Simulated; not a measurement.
A crystal relaxed with r2SCAN has space group Cm (No. 8) and a = 13.791 Å, b = 3.384 Å, c = 8.422 Å, β = 100.7°.

```
atom  site       x       y       z
  Xx    2a  0.1328  0.5000  0.4860
  Xx    2a  0.3626  0.0000  0.5162
  Xx    2a  0.0327  0.0000  0.8195
  Xx    2a  0.1929  0.5000  0.1351
  Sc    2a  0.3081  0.0000  0.8649
  Sc    2a  0.4697  0.5000  0.1827
   O    2a  0.1209  0.0000  0.2792
   O    2a  0.3351  0.5000  0.0279
   O    2a  0.2856  0.5000  0.3817
   O    2a  0.4623  0.0000  0.3233
   O    2a  0.0245  0.5000  0.6510
   O    2a  0.0112  0.5000  0.0072
   O    2a  0.1834  0.0000  0.9633
   O    2a  0.2081  0.0000  0.6342
   O    2a  0.3699  0.5000  0.7276
```

r2SCAN gives an indirect gap of 4.32 eV, from Γ to Y₂; the least direct gap is 4.51 eV at k = (3/8, 3/8, -1/4). With HSE06 the valence top lies at Γ and the conduction bottom at Y₂, 5.40 eV higher; the smallest vertical gap, at k = (3/8, 3/8, -1/4), is 5.63 eV. Meshes: r2SCAN 8×8×4, HSE06 4×4×2. r2SCAN's ε∞ is 4.1, 4.3 and 4.3 along x, y and z.

Q: Which element is Xx?
A. La
B. Y
C. Lu

A: B. Xx is Y: a 15-atom cell of Y4Sc2O9 built on the B-type structure (relaxed group Cm). Around Y lie 7 O at 2.22–2.49 Å; around Y lie 7 O at 2.20–2.51 Å; around Y lie 6 O at 2.20–2.37 Å; around Y lie 7 O at 2.21–2.54 Å; around Sc lie 6 O at 2.04–2.30 Å; around Sc lie 6 O at 2.06–2.38 Å; around O lie 1 Sc at 2.09 Å and 4 Y at 2.40–2.41 Å; around O lie 3 Sc at 2.06–2.17 Å and 1 Y at 2.30 Å (further sites aren't listed).

These are computed values for a spin-unpolarised cell that may be hypothetical; none is a measurement.

Coordinates of k points refer to the reciprocal vectors of the primitive cell of the runs.

The meshes of the hybrids are coarse, so their gaps aren't converged to the digits shown.

For a response run the program warns that the ground state's bands aren't all converged, so ε∞ carries an extra error.

Run times: 7 timed runs behind this (inputs of 15 atoms) took 15 s to 4.8 min of wall time each (median 2.3 min), on one NVIDIA H100 GPU, with 2 threads of AMD EPYC 7R13 (Zen 3). Of these: r2SCAN relaxation, 60 s; r2SCAN single point, 83 s; HSE06 single point, 2.9 min. This isn't a like-for-like benchmark. The hosts were shared with other jobs. The program was a development build.
